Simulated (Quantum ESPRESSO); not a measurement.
A calculation with Quantum ESPRESSO 7.5 of CrB (ASE script, structure typed inline):

The input run.py:

```python
import numpy as np
from ase.calculators.espresso import Espresso, EspressoProfile
from ase import Atoms

atoms = Atoms(['Cr', 'B'],
              cell=[[0.0, 2.07968, 2.07968], [2.07968, 0.0, 2.07968], [2.07968, 2.07968, 0.0]],
              scaled_positions=[[0.5, 0.5, 0.5], [0.0, 0.0, 0.0]],
              pbc=True)
atoms.set_initial_magnetic_moments([3.0, 0.0])

input_data = {
    'control': {'calculation': 'scf', 'prefix': 'pwscf', 'outdir': './tmp', 'tprnfor': True, 'tstress': True, 'disk_io': 'nowf'},
    'system': {'ecutwfc': 55.0, 'ecutrho': 440.0, 'nbnd': 18, 'occupations': 'smearing', 'smearing': 'fd', 'degauss': 0.00367493, 'nspin': 2},
    'electrons': {'conv_thr': 4e-10, 'electron_maxstep': 120, 'mixing_beta': 0.3},
}
pseudopotentials = {'Cr': 'cr_pbe_v1.5.uspp.F.UPF', 'B': 'b_pbe_v1.4.uspp.F.UPF'}
profile = EspressoProfile(command='pw.x', pseudo_dir='pseudo')
dft = Espresso(profile=profile, input_data=input_data, pseudopotentials=pseudopotentials, kpts=(11, 11, 11), koffset=(0, 0, 0))
atoms.calc = dft

print(f'energy {atoms.get_potential_energy():.8f} eV')
print('forces (eV/A)')
print(np.round(atoms.get_forces(), 6))
print('stress (eV/A^3, Voigt)')
print(np.round(atoms.get_stress(), 8))
print(f'Fermi level {dft.get_fermi_level():.4f} eV')
```

Potentials or basis: SSSP 1.3 efficiency PBE.

Launch:

```console
$ OMP_NUM_THREADS=1 python run.py
```

The cell was built by a generator and needn't be a form met in nature.

Problem. Write the same calculation in another form: native input, structure typed inline.

Solution. As run:

The input pw.in:

```
&CONTROL
  calculation = 'scf'
  prefix = 'pwscf'
  outdir = './tmp'
  pseudo_dir = './pseudo'
  tprnfor = .true.
  tstress = .true.
  disk_io = 'nowf'
/
&SYSTEM
  ibrav = 0
  nat = 2
  ntyp = 2
  ecutwfc = 55
  ecutrho = 440
  nbnd = 18
  occupations = 'smearing'
  smearing = 'fd'
  degauss = 0.00367493
  nspin = 2
  starting_magnetization(1) = 0.2143
  starting_magnetization(2) = 0
/
&ELECTRONS
  conv_thr = 4d-10
  electron_maxstep = 120
  mixing_beta = 0.3
/
ATOMIC_SPECIES
Cr    51.9961 cr_pbe_v1.5.uspp.F.UPF
B     10.8100 b_pbe_v1.4.uspp.F.UPF
CELL_PARAMETERS angstrom
   0.0000000000    2.0796800000    2.0796800000
   2.0796800000    0.0000000000    2.0796800000
   2.0796800000    2.0796800000    0.0000000000
ATOMIC_POSITIONS crystal
Cr     0.5000000000    0.5000000000    0.5000000000
B      0.0000000000    0.0000000000    0.0000000000
K_POINTS automatic
11 11 11 0 0 0
```

Potentials or basis: SSSP 1.3 efficiency PBE.

Run with:

```sh
$ OMP_NUM_THREADS=1 pw.x -in pw.in > pw.out
```

Both were run:

|  | ASE script, structure typed inline | native input, structure typed inline |
| --- | --- | --- |
| Pressure | -0.3 GPa | -0.3 GPa |
| Band gap on the k mesh | none (metal or under the smearing width) | none (metal or under the smearing width) |
| Net moment | 0.00 μB per cell | 0.00 μB per cell |
| Absolute moment | 0.00 μB per cell | 0.00 μB per cell |
| Valence electrons inside the program's atomic spheres | Cr 11.27; B 2.07 | Cr 11.27; B 2.07 |

Keys that steer only the numerical path or the files written may differ.

Caveat: the starting moments collapsed, and a magnetic state may lie lower.

Timing: of two timed runs behind this (PBE single point; inputs of 2 atoms), the shorter took 53 s of wall time and the longer 54 s, on one thread of Arm Neoverse V2. The hosts were shared with other jobs.
